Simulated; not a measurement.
# YbFe2Si2: settings compared

Run with:

```bash
dft run input.yaml --threads 1 --pin off --max-ram 2560MiB --backend cpu --events-out ev --progress --plain --runs-dir out
```

input.yaml:

```yaml
crystal:
  lattice:
    - [0.0, 3.95002628, 0.0]
    - [3.95002628, 0.0, 0.0]
    - [1.97501314, 1.97501314, -4.758381]
  atoms:
    - { symbol: Fe, position: [0.75, 0.25, 0.5] }
    - { symbol: Fe, position: [0.25, 0.75, 0.5] }
    - { symbol: Yb, position: [0.0, 0.0, 0.0] }
    - { symbol: Si, position: [0.375, 0.375, 0.25] }
    - { symbol: Si, position: [0.625, 0.625, 0.75] }
  symmetry: { tolerance: 0.0003 }
kpoints:
  mp_grid: { grid: [5, 5, 5], shift: [0, 0, 0] }
magnetization:
  spin_polarized: false
scf:
  occupations: { method: fermi_dirac, width: 0.0467 }
hamiltonian:
  pseudopotentials: { kind: paw }
  xc: r2scan
basis:
  ecutwfc: 500
output:
  forces: true
  stress: true
  eigenvalues: true
  write_density: true
  write_potential: true
  elf: true
  volumetric_format: npy
```

Origin of the cell: a known structure type with other elements, at an estimated volume, so it need not be a known compound.

Output of this run (shortened):

```
SCF iter   1: F=—  HF=-24057.451266 eV  Δρ=4.31e-2  dr2=1.30e0  dr2_τ=1.20e-1  defer=1
SCF iter   2: F=—  HF=-24067.364742 eV  Δρ=8.12e-1  dr2=5.20e2  dr2_τ=9.07e-1  defer=20  recentre
SCF iter   3: F=—  HF=-24057.571494 eV  Δρ=3.86e-2  dr2=1.03e0  dr2_τ=1.95e-2
SCF iter   4: F=—  HF=-24057.527817 eV  Δρ=2.98e-2  dr2=6.14e-1  dr2_τ=1.92e-3
SCF iter   5: F=—  HF=-24057.515646 eV  Δρ=4.05e-2  dr2=1.39e0  dr2_τ=4.24e-3  defer=19
[… 9 lines left out …]
SCF iter  15: F=—  HF=-24057.494780 eV  Δρ=2.47e-4  dr2=4.93e-5  dr2_τ=2.76e-7  defer=13
SCF iter  16: F=—  HF=-24057.494781 eV  Δρ=3.24e-4  dr2=8.80e-5  dr2_τ=3.64e-7  defer=13
SCF iter  17: F=—  HF=-24057.494779 eV  Δρ=1.47e-4  dr2=1.72e-5  dr2_τ=1.23e-7  defer=13
SCF iter  18: F=—  HF=-24057.494779 eV  Δρ=3.89e-5  dr2=1.25e-6  dr2_τ=1.34e-8  defer=13
SCF iter  19: F=-24057.494779 eV  HF=-24057.494779 eV  Δρ=1.11e-5  dr2=9.17e-8  dr2_τ=9.25e-10
SCF 1 converged in 19 iterations: F = -24057.494779 eV  dr2 = 9.17e-8
SCF converged after 19 iterations
Free energy (F): -24057.494779 eV
Harris-Foulkes:  -24057.494779 eV  (|F-HF|=6.97e-8)
Internal energy: -24057.440801 eV  (E = F + TS)
E sigma→0 (E₀):  -24057.467790 eV
Entropy (-TS):   -0.053978 eV (-10.796 meV/atom)
Fermi energy:    14.387525 eV
--- Per-component energies (eV) ---
  E_band       = -424.456035
  E_kinetic    = 1160.742459
  E_local      = -11186.826212  (includes V_loc(G=0)·N_el)
  E_nonlocal   = 1012.057408
  E_hartree    = 4865.188076
  E_xc         = -499.269684
  E_vxc        = -678.432625  (∫ρ·V_xc dr)
  E_paw        = -11145.468469  (= ΣΔE_a)
  E_vpaw       = -505.632430  (= ΣTr[D̂ρ^β])
  E_aug_tail   = 0.000562  (compensation charges beyond the density's cutoff)
  E_vtau       = 43.279893  (kinetic-family band-sum trace: ∫τ·v_τ [+ j·A + Jᵃ·Aᵃ] dr)
  E_ewald      = -8263.982331
  E_core_change = 0.117390  (= ΣΔE_core)
  E_smearing   = -0.053978  (= −TS)
  Σ components = -24057.494779   (vs F -24057.494779, Δ=0.00e0)
--- Forces (eV/Å), atoms counted from 1 ---
  atom   1  Fe     0.000000     0.000000    -0.000000
  atom   2  Fe    -0.000000     0.000000     0.000000
  atom   3  Yb     0.000000    -0.000000     0.000000
  atom   4  Si     0.000000     0.000000    -1.603445
  atom   5  Si    -0.000000     0.000000     1.603445
  max |Σ_I F_I| component: 8.67e-19 eV/Å
--- Stress (GPa, compression-positive) ---
       -6.315348      -0.000000       0.000000
       -0.000000      -6.315348       0.000000
        0.000000       0.000000      -0.872448
  P = ⅓ Tr σ = -4.5010 GPa (-45.010 kbar)
```

The same input was run again with these changes:

1. `hamiltonian.xc` r2scan → pbe; `scf.eigensolver.kind` default → davidson; `basis.precision` default → f64
2. `scf.occupations.width` 0.0467 → 0.01
3. `kpoints.mp_grid.shift` [0, 0, 0] → [0.5, 0.5, 0.5]
4. `crystal.symmetry` { tolerance: 0.0003 } → { detect: false }; `kpoints.mp_grid.grid` [5, 5, 5] → [2, 2, 2]

| run | end | SCF iterations | P (GPa) | max force component (eV/Å) | moment (μB) | ΔE(σ→0) (meV/atom) |
| --- | --- | --- | --- | --- | --- | --- |
| base | converged | 19 | -4.50 | 1.603 | – | 0 |
| 1 | converged | 10 | -1.42 | 1.248 | – | – |
| 2 | converged | 22 | -4.53 | 1.621 | – | -0.65 |
| 3 | converged | 20 | -4.50 | 1.553 | – | 0.47 |
| 4 | converged | 24 | -4.75 | 1.665 | – | 21.75 |

Energies are compared only where functional, datasets, charge and starting cell are the same.

Not properties of the system: run 4 (too coarse or loose: `kpoints.mp_grid.grid` = [2, 2, 2]).

Caveats of the base run: f shells without a U or exact exchange are poorly placed; no spin polarisation, so a magnetic state may lie lower; no spin-orbit coupling, though heavy elements are present; the k mesh is coarse if the cell is a metal.

Run 3: the k mesh keeps only part of the crystal's symmetry.

The base run took 6.4 s on 1 thread of AMD EPYC 9R45 96-Core Processor (Zen 5) (shared host), peak memory 0.7 GiB, from the program's own first density.
